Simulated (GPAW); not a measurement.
CrF2:

```xyz
3
Lattice="3.0365 0.0000 0.0000 -1.5182 2.6297 0.0000 0.0000 0.0000 4.8985" Properties=species:S:1:pos:R:3 pbc="T T T"
Cr    0.0000    0.0000    0.0000
F     0.0000    1.7531    1.2344
F     1.5182    0.8766    3.6641
```

Measurements of this composition are mostly on another form, of space group No. 14.

Program: GPAW 26.7.0. Alike in all runs: task band structure; spin collinear, ferromagnetic start; cell as given; k mesh 7 × 7 × 5; cutoff (eV) 800; smearing fermi-dirac 0.05 eV.

Q: Order these runs on this cell by their pressure, lowest first.
A. level LDA; potentials or basis the program's PAW data sets (release 1.2.1) made for this functional, pw
B. level PBEsol; potentials or basis PAW data sets generated in the run's folder for this functional, pw
C. level RPBE; potentials or basis the program's PAW data sets (release 1.2.1) made for this functional, pw

A: A (-9.8 GPa), B (-4.1 GPa), C (4.3 GPa).

Caveats: a cell with one magnetic atom can't hold antiferromagnetic order, which such compounds often take.

Runs at the PBE level aren't shown here.

Wall time of the runs with 3 atoms in the input: LDA band structure, 53 s; RPBE band structure, 56 s; PBEsol band structure, 60 s. They ran on one thread of Intel Xeon 6975P-C (Granite Rapids). This isn't a like-for-like benchmark. The hosts were shared with other jobs.
